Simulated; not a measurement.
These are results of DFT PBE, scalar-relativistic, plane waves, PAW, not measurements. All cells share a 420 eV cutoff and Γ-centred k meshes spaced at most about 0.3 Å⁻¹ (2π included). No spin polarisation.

Temperature and zero-point effects are left out.

Two forms of HfCl6 were relaxed alike.

A.

```cif
data_structure
_symmetry_space_group_name_H-M 'P3m1'
_symmetry_Int_Tables_number 156
_cell_length_a 7.7610
_cell_length_b 7.7610
_cell_length_c 6.8391
_cell_angle_alpha 90.000
_cell_angle_beta 90.000
_cell_angle_gamma 120.000
_cell_volume 356.75
loop_
_atom_site_label
_atom_site_type_symbol
_atom_site_symmetry_multiplicity
_atom_site_Wyckoff_symbol
_atom_site_fract_x
_atom_site_fract_y
_atom_site_fract_z
_atom_site_occupancy
Hf1 Hf 1 a 0.00000 0.00000 0.15018 1
Cl1 Cl 3 d 0.83801 0.16199 0.03614 1
Cl2 Cl 1 b 0.33333 0.66667 0.34220 1
Cl3 Cl 1 a 0.00000 0.00000 0.48879 1
Cl4 Cl 1 b 0.33333 0.66667 0.63513 1
```

B.

```cif
data_structure
_symmetry_space_group_name_H-M 'P1'
_symmetry_Int_Tables_number 1
_cell_length_a 6.3105
_cell_length_b 8.3349
_cell_length_c 11.1268
_cell_angle_alpha 86.071
_cell_angle_beta 76.372
_cell_angle_gamma 89.311
_cell_volume 567.42
loop_
_atom_site_label
_atom_site_type_symbol
_atom_site_symmetry_multiplicity
_atom_site_Wyckoff_symbol
_atom_site_fract_x
_atom_site_fract_y
_atom_site_fract_z
_atom_site_occupancy
Hf1 Hf 1 a 0.74718 0.11941 0.00099 1
Hf2 Hf 1 a 0.24934 0.82643 0.00800 1
Cl1 Cl 1 a 0.89122 0.93819 0.50849 1
Cl2 Cl 1 a 0.68835 0.75302 0.50604 1
Cl3 Cl 1 a 0.20066 0.20254 0.53775 1
Cl4 Cl 1 a 0.22800 0.37937 0.40293 1
Cl5 Cl 1 a 0.67004 0.30499 0.85225 1
Cl6 Cl 1 a 0.82695 0.29381 0.13800 1
Cl7 Cl 1 a 0.12512 0.07254 0.87550 1
Cl8 Cl 1 a 0.37152 0.06323 0.12807 1
Cl9 Cl 1 a 0.33139 0.64087 0.15648 1
Cl10 Cl 1 a 0.17153 0.65083 0.87132 1
Cl11 Cl 1 a 0.87334 0.87238 0.13316 1
Cl12 Cl 1 a 0.62538 0.88240 0.88102 1
```

Question: Which form is favoured at zero pressure, and by what margin per atom?

Answer: B is lower, by 41 meV/atom. A has space group P3m1 (No. 156), 51.0 Å³/atom and a gap of 2.73 eV on its mesh; B has space group P1 (No. 1), 40.5 Å³/atom and a gap of 2.54 eV. Counting Cl atoms around Hf (those within 1.25 times the shortest such distance or 1.15 times the sum of covalent radii, 1.27 where that leaves under three), A has Hf 4 and B has Hf 6. A and B both hold Cl–Cl pairs. In A, Hf is surrounded by 4 Cl at 2.31–2.32 Å; around Cl on a site of symmetry m lies 1 Hf at 2.31 Å; Cl on a site of symmetry 3m has 1 Cl at 2.00 Å; 2 more sites not described. In B, around Hf on its first site lie 2 Cl at 2.32 Å, 2 Cl at 2.49–2.50 Å and 2 Cl at 2.67–2.68 Å; Hf on its second site has 2 Cl at 2.32–2.33 Å, 2 Cl at 2.49 Å and 2 Cl at 2.66–2.68 Å; Cl on its first site is surrounded by 1 Cl at 2.02 Å; 11 more sites not described. Origin: A, invented; B, invented, then shaken at random and relaxed again.

Weakly bound directions are ill-defined at this level, which has no dispersion term (P3m1, P1), and this can change margins and order among such cells. These runs have no spin–orbit coupling, which can matter for Hf. Kohn–Sham gaps at this level usually fall short of measured ones. Cells relaxed within their symmetry can be saddle points.
